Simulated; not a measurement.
**C(111) with F on 25 % of the top atoms and H on the rest: bands and core levels**

Wanted: the XPS lines and the band structure of C(111) with F on 25 % of the top atoms and H on the rest.

Program: an electronic-structure code. Level of theory: DFT, PBE, plane-wave PAW, scalar-relativistic; PAW set soft_1. Results are calculated unless marked as measured.

Report form: the programs' logs are mostly left out.

## Step 1: Set-up

The cell holds 32 atoms: 1 F, 7 H and 24 C. Cell: a = 5.044 Å, b = 5.044 Å, c = 21.024 Å, α = 90.0°, β = 90.0°, γ = 60.0°. It derives from C. How the cell was made: terminated face; group: F; share of top atoms: 0.25; rest: H; oxygen in back bonds: 0; lower face: H. Regions: ad, 4 atoms (1 F and 3 H); L1, 4 atoms (4 C); L2, 4 atoms (4 C); L3, 4 atoms (4 C); mid, 4 atoms (4 C); rest, 12 atoms (8 C and 4 H). Vacuum lies along c.

## Step 2: Relaxing the atoms

Levels and vacuum steps follow bond lengths, so the atoms are relaxed first. 12 atoms are held to stand for the bulk. A dipole correction cancels the field between unlike faces.

The input, input.yaml:

```yaml
crystal:
  lattice:
    - [5.044499777, 0.0, 0.0]
    - [2.5222498885, 4.3686649563, 0.0]
    - [0.0, 0.0, 21.0236689229]
  atoms:
    - { symbol: F, position: [0.0, 0.0, 0.667041941] }
    - { symbol: H, position: [0.5, 0.0, 0.654674927] }
    - { symbol: H, position: [0.0, 0.5, 0.654674927] }
    - { symbol: H, position: [0.5, 0.5, 0.654674927] }
    - { symbol: C, position: [0.0, 0.0, 0.606158182] }
    - { symbol: C, position: [0.5, 0.0, 0.606158182] }
    - { symbol: C, position: [0.0, 0.5, 0.606158182] }
    - { symbol: C, position: [0.5, 0.5, 0.606158182] }
[... 20 atom lines left out ...]
    - { symbol: H, position: [0.0, 0.0, 0.332958059] }
    - { symbol: H, position: [0.5, 0.0, 0.332958059] }
    - { symbol: H, position: [0.0, 0.5, 0.332958059] }
    - { symbol: H, position: [0.5, 0.5, 0.332958059] }
kpoints:
  mp_grid: { grid: [6, 6, 1] }
scf:
  occupations: { method: fermi_dirac, width: 0.02 }
  n_extra_bands: 23
hamiltonian:
  xc: pbe
  pseudopotentials: { kind: paw, paw: { folder: soft_1 } }
output:
  forces: true
  write_potential: true
  volumetric_format: []
efield:
  axis: 3
  dipole_correction: true
relax:
  f_tol: 0.03
  max_steps: 70
  constraints: [{ sites: [20, 21, 22, 23, 24, 25, 26, 27, 28, 29, 30, 31] }]
```

Launch:

```sh
$ dft run input.yaml --threads 4 --pin off --max-ram 11264MiB --backend cpu --events-out ev --progress --plain --runs-dir out
```

The job ended after 83 s (4 threads of Intel Xeon at 2.50GHz (Skylake/Cascade Lake), shared host; peak memory 1.1 GiB; 5 min of CPU time).

Relaxation path:

| step | energy less that of the first step (eV) | largest force component (eV/Å) |
| --- | --- | --- |
| 1 | 0.0000 | 5.6542 |
| 2 | -0.5873 | 2.8194 |
| 3 | -0.7153 | 0.8359 |
| 4 | -0.6591 | 1.0349 |
| 5 | -0.7273 | 0.1366 |
| 6 | -0.7277 | 0.0325 |
| 7 | -0.7279 | 0.0014 |

Relaxation step 4 was tried and not accepted.

The run keeps the 6 symmetry operations that it works with, so distortions that break them were not tested.

The atoms that moved most (Å):

| atom | dx | dy | dz | length |
| --- | --- | --- | --- | --- |
| F1 | 0.000 | 0.000 | 0.116 | 0.116 |
| H3 | 0.002 | -0.001 | 0.072 | 0.072 |
| H2 | 0.000 | 0.003 | 0.072 | 0.072 |
| H4 | -0.002 | -0.001 | 0.072 | 0.072 |
| C5 | 0.000 | 0.000 | -0.031 | 0.031 |
| C9 | 0.000 | 0.005 | 0.011 | 0.012 |
| C12 | 0.004 | -0.002 | 0.011 | 0.012 |
| C11 | -0.004 | -0.002 | 0.011 | 0.012 |

Numbers from this step:

```yaml
free_energy: -6940.6341 eV
fermi_energy: 2.591 eV
symmetry_operations: 6
gap_on_the_k_mesh: 2.892 eV
ionisation_potential_upper_face: 5.030 eV
upper_vacuum_level_less_the_lowest_empty_level_kohn_sham_affinity: 2.138 eV
ionisation_potential_lower_face: 3.691 eV
```

The relaxation ends 23 meV an atom lower, with a largest force component of 0.0014 eV/Å on the free atoms.

## Step 3: Bands by layer

The main run: bands along the zone's path, each state's share in the top and middle regions, the DOS and the planar potential. The cell holds 4 small cells, so the bands are unfolded.

The input, input.yaml:

```yaml
crystal:
  lattice:
    - [5.044499777, 0.0, 0.0]
    - [2.5222498885, 4.3686649563, 0.0]
    - [0.0, 0.0, 21.0236689229]
  atoms:
    - { symbol: F, position: [0.0, 0.0, 0.6725813556] }
    - { symbol: H, position: [0.4996786846, 0.0006426307, 0.6581098129] }
    - { symbol: H, position: [0.0006426307, 0.4996786846, 0.6581098129] }
    - { symbol: H, position: [0.4996786846, 0.4996786846, 0.6581098129] }
    - { symbol: C, position: [0.0, 0.0, 0.6046725355] }
    - { symbol: C, position: [0.4995478195, 0.0009043611, 0.6057062489] }
    - { symbol: C, position: [0.0009043611, 0.4995478195, 0.6057062489] }
    - { symbol: C, position: [0.4995478195, 0.4995478195, 0.6057062489] }
[... 20 atom lines left out ...]
    - { symbol: H, position: [0.0, 0.0, 0.332958059] }
    - { symbol: H, position: [0.5, 0.0, 0.332958059] }
    - { symbol: H, position: [0.0, 0.5, 0.332958059] }
    - { symbol: H, position: [0.5, 0.5, 0.332958059] }
kpoints:
  mp_grid: { grid: [6, 6, 1] }
scf:
  occupations: { method: fermi_dirac, width: 0.02 }
  n_extra_bands: 23
hamiltonian:
  xc: pbe
  pseudopotentials: { kind: paw, paw: { folder: soft_1 } }
output:
  forces: true
  write_potential: true
  volumetric_format: []
  dos:
    projected:
      site_lists:
        adsorbate: [0, 1, 2, 3]
        layer_1: [4, 5, 6, 7]
        layer_2: [8, 9, 10, 11]
        layer_3: [12, 13, 14, 15]
        middle: [16, 17, 18, 19]
        other_layers: [20, 21, 22, 23, 24, 25, 26, 27, 28, 29, 30, 31]
    de: 0.05
    e_range: [-30, 12]
    method: { smearing: { sigma: 0.12, scheme: gaussian } }
  eigenstates:
    kpoints:
      - [0.33333333, -0.33333333, 0.0]
      - [0.25, -0.375, 0.0]
      - [0.16666667, -0.41666667, 0.0]
      - [0.08333333, -0.45833333, 0.0]
      - [0.0, 0.5, 0.0]
      - [-0.08333333, 0.45833333, 0.0]
      # [... 29 more points ...]
      - [0.25, 0.5, 0.0]
      - [0.29166667, -0.41666667, 0.0]
    e_range: [-8.0, 6.0]
    unfold:
      supercell_matrix: [[2, 0, 0], [0, 2, 0], [0, 0, 1]]
      layers:
        axis: 3
        edges: [0.142696, 0.439015, 0.439115, 0.561365, 0.561465, 0.862841]
efield:
  axis: 3
  dipole_correction: true
```

Wall time 1.8 min (4 threads); peak memory 1.7 GiB; 6.8 min of CPU time.

Numbers from this step:

```yaml
fermi_energy: 2.587 eV
zero_of_energy: valence-band maximum
share_of_occupied_states_in_no_projected_shell: 0.0039 of the occupied states in the window
```

A(k,E), total over k along the path and E. Zero: valence-band maximum.

Ten even steps from '0' (0.01 eV⁻¹) to '9' (3.68 eV⁻¹), each cell a mean:
```
223211446568995234444333211232
000121232432223433423333432100
000012234234443235332233210000
000002213432222442232211000000
000000121244444311310000000000
000000013112221122000000000000
000000000232223310000000000000
000000000001210000000000000000
000000000000000000000000000000
000000000000000000000000000000
000000000000000000000000000000
000000000003541000000000000000
000000000144335310000000000000
000000012446875332000000000000
000000223576667744410000000000
000012124545456443354210000000
000220144341012542323555421000
112111444420001245233222343211
333335554410001344543333323433
653234445333333344445433332246
333344233101111022222455443334
221332331000000003221221235532
```
Columns: k along the path (Å⁻¹) from 0 to 3.93; rows upwards: E (eV) from -6.25 to 7.15.

A(k,E), top over k along the path and E. Zero: valence-band maximum.

Ten even steps from '0' (0.00 eV⁻¹) to '9' (1.25 eV⁻¹), each cell a mean:
```
111112234457874223366433211111
000012312322222322432222221100
110011464333333235431112210011
000010025222222244211111000000
000000001553235530011000000000
000000000014552100000000000000
000000000000000000000000000000
000000000000000000000000000000
000000000000000000000000000000
000000000000000000000000000000
000000000000000000000000000000
000000000002431000000000000000
000000000133233200000000000000
000000012347995321000000000000
000000223486557743310000000000
000012124644335453343110000000
001221144431112543422444421100
222212544310001244243222233222
444446565421111345544444324444
433333445443443445445444543334
332234333111111123223566554223
321333331000000013222222235533
```
Columns: k along the path (Å⁻¹) from 0 to 3.93; rows upwards: E (eV) from -6.25 to 7.15.

A(k,E), middle over k along the path and E. Zero: valence-band maximum.

Ten even steps from '_' (0.00 eV⁻¹) to '@' (1.23 eV⁻¹), each cell a mean:
```
....::..__..::--==++**%%@@@@++::........::::....::::..::::..
________________......::::::::::::::....::------==--::______
______________....................::::::..::==++--..________
__________________________________......::::::..____________
______________________________________..____________________
____________________________________________________________
____________________________________________________________
____________________________________________________________
____________________________________________________________
____________________________________________________________
____________________________________________________________
____________________..==##++..______________________________
__________________..++++::==**==..__________________________
______________..--++==------======::________________________
__________..------++++**@@##++++==**++..____________________
________::--..::======@@**@@%%==::..==##++::....____________
______--::__..==----##::__..==**++......--******++::..______
__..::..__..==----++::______::--==**........::::--++--::..__
::----::::++++====++__________----++##==..........::------::
##++--::--==----++--::::::::::::----==++++==--::....::::==##
==--::::==--::----..____________--..::..--++++++--::::::====
......::::..::--::________________--..::....::::----====::..
```
Columns: k along the path (Å⁻¹) from 0 to 3.93; rows upwards: E (eV) from -6.25 to 7.15.

A(k,E), bottom over k along the path and E. Zero: valence-band maximum.

Values in eV⁻¹, 12 rows by 16 columns, each cell a mean:
```
0.39 0.50 0.33 0.31 0.42 0.46 0.60 0.49 0.35 0.41 0.44 0.70 0.56 0.40 0.38 0.40
0.03 0.04 0.43 0.32 0.23 0.24 0.26 0.25 0.26 0.29 0.59 0.39 0.32 0.14 0.04 0.03
0.01 0.01 0.03 0.47 0.41 0.18 0.21 0.21 0.17 0.61 0.29 0.05 0.03 0.01 0.01 0.01
0.00 0.00 0.01 0.03 0.36 0.65 0.59 0.62 0.64 0.14 0.02 0.01 0.01 0.01 0.00 0.00
0.00 0.00 0.01 0.01 0.03 0.07 0.14 0.11 0.04 0.02 0.01 0.01 0.01 0.00 0.00 0.00
0.00 0.00 0.00 0.01 0.02 0.03 0.07 0.05 0.03 0.01 0.01 0.01 0.01 0.00 0.00 0.00
0.00 0.00 0.01 0.01 0.04 0.27 0.58 0.49 0.14 0.02 0.01 0.01 0.01 0.01 0.00 0.00
0.01 0.01 0.02 0.12 0.32 0.78 0.96 0.93 0.59 0.28 0.05 0.02 0.02 0.01 0.01 0.01
0.01 0.03 0.19 0.19 0.55 0.62 0.33 0.42 0.63 0.49 0.43 0.31 0.20 0.08 0.02 0.01
0.07 0.22 0.15 0.46 0.54 0.25 0.05 0.09 0.43 0.41 0.45 0.47 0.47 0.41 0.22 0.07
0.71 0.43 0.50 0.64 0.60 0.28 0.25 0.26 0.39 0.56 0.45 0.49 0.53 0.50 0.44 0.70
0.34 0.40 0.55 0.44 0.20 0.06 0.06 0.05 0.09 0.31 0.25 0.31 0.32 0.49 0.61 0.37
```
Columns: k along the path (Å⁻¹) from 0 to 3.93; rows upwards: E (eV) from -6.25 to 7.15.

Peaks of A(k,E) at the labelled points: for each region the eleven nearest the zero at most, each over 6 % of that point's highest, less those above the energy where the solved bands run out; weight and spread sum the levels within three half widths or 0.3 eV, so near peaks share levels. Peaks of the spectral function, the first 40 of 103 rows:

| point | weight on | E (eV) | A (1/eV) | weight near the peak | rms spread of levels (eV) |
| --- | --- | --- | --- | --- | --- |
| K | total | -6.07 | 0.865 | 0.667 | 0.189 |
| K | total | -5.69 | 1.227 | 0.955 | 0.252 |
| K | total | -5.43 | 1.301 | 1.048 | 0.253 |
| K | total | -4.93 | 3.739 | 2.084 | 0.091 |
| K | total | -4.37 | 2.002 | 1.082 | 0.167 |
| K | total | -3.29 | 0.485 | 0.248 | 0.1 |
| K | total | 5.55 | 0.541 | 0.26 | 0.127 |
| K | total | 6.01 | 0.295 | 0.097 | 0.02 |
| K | top | -6.07 | 0.494 | 0.41 | 0.191 |
| K | top | -5.69 | 0.621 | 0.531 | 0.247 |
| K | top | -4.87 | 0.592 | 0.387 | 0.242 |
| K | top | -4.35 | 1.026 | 0.558 | 0.101 |
| K | top | -3.31 | 0.359 | 0.211 | 0.109 |
| K | top | -2.01 | 0.078 | 0.039 | 0.141 |
| K | top | 5.55 | 0.359 | 0.179 | 0.134 |
| K | top | 5.99 | 0.205 | 0.238 | 0.217 |
| K | middle | -6.05 | 0.174 | 0.086 | 0.178 |
| K | middle | -5.41 | 0.491 | 0.446 | 0.218 |
| K | middle | -4.89 | 1.406 | 0.788 | 0.098 |
| K | middle | -4.43 | 0.637 | 0.511 | 0.261 |
| K | middle | -3.29 | 0.094 | 0.035 | 0.074 |
| K | middle | 5.55 | 0.149 | 0.07 | 0.09 |
| K | bottom | -5.69 | 0.368 | 0.2 | 0.214 |
| K | bottom | -4.97 | 1.86 | 1.033 | 0.081 |
| K | bottom | -4.35 | 0.396 | 0.143 | 0.076 |
| Γ | total | -4.87 | 2.109 | 1.048 | 0.065 |
| Γ | total | -3.99 | 0.325 | 0.095 | 0 |
| Γ | total | -1.97 | 4.498 | 1.983 | 0 |
| Γ | total | -1.45 | 2.872 | 2.921 | 0.195 |
| Γ | total | -1.05 | 4.625 | 2.921 | 0.195 |
| Γ | total | -0.01 | 4.363 | 1.989 | 0 |
| Γ | total | 2.89 | 2.206 | 0.997 | 0 |
| Γ | total | 4.03 | 1.947 | 1.694 | 0.222 |
| Γ | total | 4.47 | 2.245 | 1.694 | 0.222 |
| Γ | total | 5.23 | 1.209 | 1.313 | 0.192 |
| Γ | total | 5.65 | 2.388 | 1.393 | 0.193 |
| Γ | top | -5.57 | 0.211 | 0.094 | 0.094 |
| Γ | top | -4.85 | 0.856 | 0.467 | 0.097 |
| Γ | top | -3.99 | 0.251 | 0.095 | 0 |
| Γ | top | -2.77 | 0.195 | 0.066 | 0.087 |

The DOS has structure finer than the step of the table below, so its rows give means over 1 eV, whole bins alone (the curve runs from -27.0 to 7.98 eV). Peaks (eV: height): total -5.1: 12.3, -4.8: 15.8, -4.5: 15.4, 7.2: 14.0; C 2p -5.6: 9.84, -4.8: 12.4, -4.5: 11.2, -2.8: 10.3; C 2s -15.9: 3.49, -15.5: 5.02, -14.6: 6.21, -13.5: 3.68; F 2p -8.2: 1.22, -5.1: 1.45, -4.5: 1.71, -3.5: 1.34; H 1s -4.8: 1.46, -4.3: 1.81, 5.8: 1.44, 7.7: 1.10.

DOS against E, zero at the valence-band maximum; means over each step; values in states/eV/cell:

| E (eV) | total | C 2p | C 2s | F 2p | H 1s | F 2s |
| --- | --- | --- | --- | --- | --- | --- |
| -26 | 0.00121 | 1.2e-4 | 9.1e-5 | 2.1e-5 | 4.0e-6 | 9.7e-4 |
| -25 | 2.00 | 0.204 | 0.149 | 0.0345 | 0.00626 | 1.60 |
| -24 | 0 | 0 | 0 | 0 | 0 | 0 |
| -23 | 0 | 0 | 0 | 0 | 0 | 0 |
| -22 | 0 | 0 | 0 | 0 | 0 | 0 |
| -21 | 0.0217 | 0.00240 | 0.0184 | 1.1e-5 | 6.3e-4 | 1.3e-4 |
| -20 | 1.04 | 0.211 | 0.796 | 5.4e-4 | 0.0234 | 0.00529 |
| -19 | 1.50 | 0.450 | 0.991 | 0.00145 | 0.0368 | 0.00937 |
| -18 | 2.61 | 0.891 | 1.60 | 0.00384 | 0.0720 | 0.0167 |
| -17 | 2.81 | 1.07 | 1.64 | 0.00549 | 0.0669 | 0.0141 |
| -16 | 4.28 | 1.59 | 2.50 | 0.0123 | 0.121 | 0.0231 |
| -15 | 4.31 | 1.64 | 2.49 | 0.0173 | 0.118 | 0.0201 |
| -14 | 3.45 | 1.36 | 1.93 | 0.0198 | 0.112 | 0.0144 |
| -13 | 3.25 | 1.41 | 1.64 | 0.0280 | 0.150 | 0.0136 |
| -12 | 3.85 | 2.31 | 1.30 | 0.0388 | 0.160 | 0.0117 |
| -11 | 6.00 | 3.82 | 1.73 | 0.0993 | 0.267 | 0.0305 |
| -10 | 4.78 | 2.92 | 1.45 | 0.121 | 0.231 | 0.0233 |
| -9 | 3.12 | 2.03 | 0.734 | 0.155 | 0.162 | 0.0159 |
| -8 | 9.15 | 6.47 | 1.14 | 0.745 | 0.667 | 0.0534 |
| -7 | 7.29 | 5.69 | 0.677 | 0.432 | 0.449 | 0.00606 |
| -6 | 10.1 | 8.12 | 0.658 | 0.684 | 0.552 | 0.00217 |
| -5 | 11.2 | 8.55 | 0.572 | 1.09 | 0.938 | 0.00210 |
| -4 | 11.1 | 8.58 | 0.369 | 1.25 | 0.838 | 9.2e-4 |
| -3 | 9.13 | 8.01 | 0.191 | 0.543 | 0.355 | 7.9e-4 |
| -2 | 6.05 | 5.37 | 0.112 | 0.134 | 0.408 | 3.1e-4 |
| -1 | 2.56 | 2.35 | 0.0530 | 0.0300 | 0.118 | 4.5e-5 |
| 0 | 0.448 | 0.443 | 3.2e-4 | 0.00185 | 4.1e-5 | 0 |
| 1 | 0 | 0 | 0 | 0 | 0 | 0 |
| 2 | 0 | 0 | 0 | 0 | 0 | 0 |
| 3 | 0.786 | 0.0974 | 0.0353 | 6.0e-4 | 0.168 | 7.6e-5 |
| 4 | 1.86 | 0.282 | 0.147 | 0.0162 | 0.406 | 0.00864 |
| 5 | 4.69 | 1.17 | 0.568 | 0.113 | 0.653 | 0.0389 |
| 6 | 8.53 | 2.55 | 1.35 | 0.104 | 0.955 | 0.0258 |
| 7 | 11.5 | 4.61 | 1.58 | 0.0600 | 0.721 | 0.0139 |

Simulated valence spectra by photon energy, shown to 13 eV, since a deeper line would dwarf them at some energies; the 100 % can be that line's tail at the edge; this run's widths, added to any smearing of the DOS itself: Gaussian 0.15 eV, Lorentzian 0.05 eV. Intensity against binding energy, zero at the valence-band maximum; values in % of the maximum within 13 eV:

| binding energy (eV) | 21.2 eV | 60 eV | 1486.7 eV | 5414.7 eV |
| --- | --- | --- | --- | --- |
| -1 | 0.192 | 0.138 | 0.0970 | 0.0709 |
| 0 | 3.59 | 1.68 | 0.588 | 0.237 |
| 1 | 12.8 | 6.36 | 2.56 | 1.31 |
| 2 | 44.8 | 24.8 | 10.5 | 5.69 |
| 3 | 57.9 | 39.8 | 16.2 | 7.75 |
| 4 | 84.4 | 83.1 | 37.8 | 18.7 |
| 5 | 80.2 | 71.8 | 43.1 | 27.7 |
| 6 | 66.7 | 46.0 | 37.3 | 28.9 |
| 7 | 43.6 | 32.3 | 31.2 | 25.8 |
| 8 | 59.3 | 57.0 | 62.5 | 53.7 |
| 9 | 27.6 | 22.4 | 48.0 | 46.6 |
| 10 | 41.1 | 31.8 | 84.5 | 84.2 |
| 11 | 40.3 | 30.0 | 86.8 | 86.9 |
| 12 | - | 9.29 | 25.2 | 25.2 |

Maxima picked by a test of local sharpness, so broad peaks and shoulders can be missing; peaks within 0.45 eV of a curve's cut are left out. Valence peaks, by row, the first 40 of 55 rows:

| photon energy (eV) | binding energy (eV) | height (% of the maximum within 13 eV) | main shell | its share (%) |
| --- | --- | --- | --- | --- |
| 21.2 | 10.05 | 42.88 | C 2p | 82.35 |
| 21.2 | 8.247 | 69.14 | C 2p | 76.48 |
| 21.2 | 7.547 | 63.75 | C 2p | 84.3 |
| 21.2 | 7.147 | 53.89 | C 2p | 86.5 |
| 21.2 | 6.347 | 64.33 | C 2p | 78.72 |
| 21.2 | 5.997 | 67.05 | C 2p | 88.75 |
| 21.2 | 5.647 | 78.35 | C 2p | 84.72 |
| 21.2 | 4.847 | 95.63 | C 2p | 81.34 |
| 21.2 | 4.447 | 100 | C 2p | 74.07 |
| 21.2 | 3.447 | 74.85 | C 2p | 83.25 |
| 21.2 | 2.797 | 71.65 | C 2p | 90.15 |
| 21.2 | 2.447 | 61.08 | C 2p | 90.92 |
| 21.2 | 1.997 | 45.68 | C 2p | 90.74 |
| 60 | 25.15 | 78.64 | F 2s | 84.19 |
| 60 | 10.9 | 35.71 | C 2p | 51.85 |
| 60 | 10.2 | 33.89 | C 2p | 41.71 |
| 60 | 10.05 | 33.78 | C 2p | 47.05 |
| 60 | 8.247 | 76.09 | F 2p | 57.67 |
| 60 | 7.547 | 47.38 | C 2p | 52.97 |
| 60 | 7.147 | 39.42 | C 2p | 53.18 |
| 60 | 6.397 | 67.31 | F 2p | 62.23 |
| 60 | 5.597 | 63.88 | F 2p | 49.81 |
| 60 | 5.147 | 79.22 | F 2p | 62.1 |
| 60 | 4.447 | 100 | F 2p | 61.82 |
| 60 | 3.497 | 73.44 | F 2p | 61.55 |
| 60 | 2.797 | 48.38 | C 2p | 60.26 |
| 60 | 2.447 | 37.16 | C 2p | 66.8 |
| 1487 | 25.15 | 983.4 | F 2s | 97.95 |
| 1487 | 18.3 | 88.18 | C 2s | 92.71 |
| 1487 | 16.9 | 70.64 | C 2s | 93.16 |
| 1487 | 15.9 | 101.6 | C 2s | 93.58 |
| 1487 | 15.5 | 126.3 | C 2s | 92.2 |
| 1487 | 14.6 | 163.3 | C 2s | 93.4 |
| 1487 | 13.55 | 93.57 | C 2s | 93.5 |
| 1487 | 12.75 | 70.98 | C 2s | 91.37 |
| 1487 | 11.6 | 85.32 | C 2s | 87.45 |
| 1487 | 10.95 | 100 | C 2s | 86.49 |
| 1487 | 10.2 | 87.72 | C 2s | 78.61 |
| 1487 | 10.05 | 89.07 | C 2s | 85.02 |
| 1487 | 9.097 | 63.71 | C 2s | 84.21 |

From the valence-band maximum. The planar mean, electrostatic potential by z:

| z (Å) | planar mean, electrostatic potential (eV) |
| --- | --- |
| 0.0 | 4.40 |
| 0.5 | 4.08 |
| 1.0 | 3.76 |
| 1.5 | 3.69 |
| 2.0 | 3.69 |
| 2.5 | 3.69 |
| 3.0 | 3.69 |
| 3.5 | 3.69 |
| 4.0 | 3.69 |
| 4.5 | 3.69 |
| 5.0 | 3.67 |
| 5.5 | 3.63 |
| 6.0 | 3.41 |
| 6.5 | 2.40 |
| 7.0 | -0.850 |
| 7.5 | -1.66 |
| 8.0 | -13.7 |
| 8.5 | -18.1 |
| 9.0 | -7.45 |
| 9.5 | -1.55 |
| 10.0 | -12.6 |
| 10.5 | -18.9 |
| 11.0 | -9.06 |
| 11.5 | -1.24 |
| 12.0 | -11.2 |
| 12.5 | -19.3 |
| 13.0 | -10.0 |
| 13.5 | -0.353 |
| 14.0 | -1.18 |
| 14.5 | 2.35 |
| 15.0 | 4.72 |
| 15.5 | 4.99 |
| 16.0 | 5.02 |
| 16.5 | 5.03 |
| 17.0 | 5.03 |
| 17.5 | 5.03 |
| 18.0 | 5.03 |
| 18.5 | 5.03 |
| 19.0 | 5.03 |
| 19.5 | 5.03 |
| 20.0 | 5.03 |
| 20.5 | 4.73 |

(Continued in part 2 of 2.)

[Logs are printed without paths, hosts, clocks, repeated set-up lines and the standing remarks that a program may print on its own settings, such as how far it seeks lower states.]

[Hosts, paths, dates, database ids (printed as entryN), source tags and the programs' standing remarks are cut or masked in the printed files.]

[Maps of the electrostatic potential energy from the program leave out the sawtooth potential of an applied field or a dipole correction, so their vacuum need not be flat; work functions include it.]
